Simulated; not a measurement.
**ThCu2P2: reading a single point**

```yaml
crystal:
  lattice:
    - [1.93149, 3.36361, 0.05176]
    - [-2.08262, 3.45086, 0.09912]
    - [-0.07605, 0.13990, 6.50661]
  atoms:
    - { symbol: P, position: [0.36239, 0.30751, 0.28326] }
    - { symbol: Cu, position: [0.74273, 0.64606, 0.72616] }
    - { symbol: P, position: [0.29161, 0.28457, 0.66013] }
    - { symbol: Cu, position: [0.71547, 0.69848, 0.35032] }
    - { symbol: Th, position: [0.97344, 0.04816, 0.97074] }
```

Method: r2SCAN, with U_eff = 3.18 eV on Cu d (all-electron-ortho-atomic projectors), collinear spin; PAW, plane waves to 500 eV, 5×5×3 (shifted by 0.5, 0, 0 steps) mesh, methfessel-paxton occupations (width 0.0141 eV), atoms fixed.

The state carries no moments; the state need not be the lowest.

Task: What is the band gap?

Result: The gap on the k mesh is 0.13 eV; the mesh may miss the band edges, so the true gap of this level can be smaller.

Task: Which orbitals make up the band edges?

Result: Within 0.7 eV of the edges, the states project mainly on Th d (37 %) and P p (30 %) below the gap and on Th f (27 %), P p (25 %) and Th d (24 %) above it.

Task: Is the cell too large or too small?

Result: The pressure is 11.4 GPa (compression positive), so with the atoms held at these fractions the cell would first expand; the forces are large, so a full relaxation may end otherwise. The principal stresses -1.7, 16.0, 19.7 GPa differ, so its shape would change too.

Task: Which atom feels the largest force, and which way?

Result: The largest is on Cu2: 4.93 eV/Å, components (-4.68, -1.45, -0.56). It makes 161° with the line to a nearest neighbour, P3 at 1.96 Å, pointing away from it.

Origin: a cell with a point defect, so it need not be a known compound. Caveats: an odd or shifted mesh can miss the band edges, so this level's true gap may be smaller; no spin-orbit coupling, which can shift this gap by tenths of an eV; atoms or cell far from equilibrium.

Cost: the run behind this (5 atoms in its input) needed 4.1 min on one thread (processor not recorded). The program was a development build.
